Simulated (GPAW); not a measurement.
The system is DyN.

```xyz
2
Lattice="2.9624 0.0000 0.0000 0.0000 2.9624 0.0000 0.0000 0.0000 2.9624" Properties=species:S:1:pos:R:3 pbc="T T T"
Dy    0.0000    0.0000    0.0000
N     1.4812    1.4812    1.4812
```

The cell comes from a database or a generator and needn't be the stable form of this composition.

Base run:

| Item | Value |
| --- | --- |
| Program | GPAW 26.7.0 |
| Functional | r2SCAN |
| Potentials or basis | GPAW PAW data sets (gpaw-data 1.2.1) |
| Cutoff | 800 eV |
| Basis | pw |
| k mesh | 6 × 6 × 6 |
| Occupations | gaussian, width 0.05 eV |
| Spin | collinear spin, ferromagnetic start |
| Starting moments | [5.0, 0.0] μB |
| Hubbard terms | Dy f U = 6 eV |

Its results: band gap on the k mesh none (metal or under the smearing width); pressure 5.8 GPa; net moment 4.94 μB per cell; site moments Dy +4.74; N +0.07 μB.

**Question.** The run is repeated on the same cell with these changes: hubbard terms from Dy f U = 6 eV to Dy f U = 8 eV. What comes out?

**Answer.** Band gap on the k mesh none (metal or under the smearing width); pressure 8.1 GPa; net moment 4.94 μB per cell; site moments Dy +4.66; N +0.10 μB.

Caveats: one-centre terms of the f shell are cut off; the magnetic or orbital state may not be the lowest; the PAW data sets were made with another functional, which shifts forces and pressure a little; spin-orbit coupling is left out, which moves the levels of the heavy elements.

Timing: of two timed runs behind this (r2SCAN+U single point; inputs of 2 atoms), the shorter took 1.8 min of wall time and the longer 1.9 min, on one thread of Arm Neoverse V1. The hosts were shared, so the times are rough.
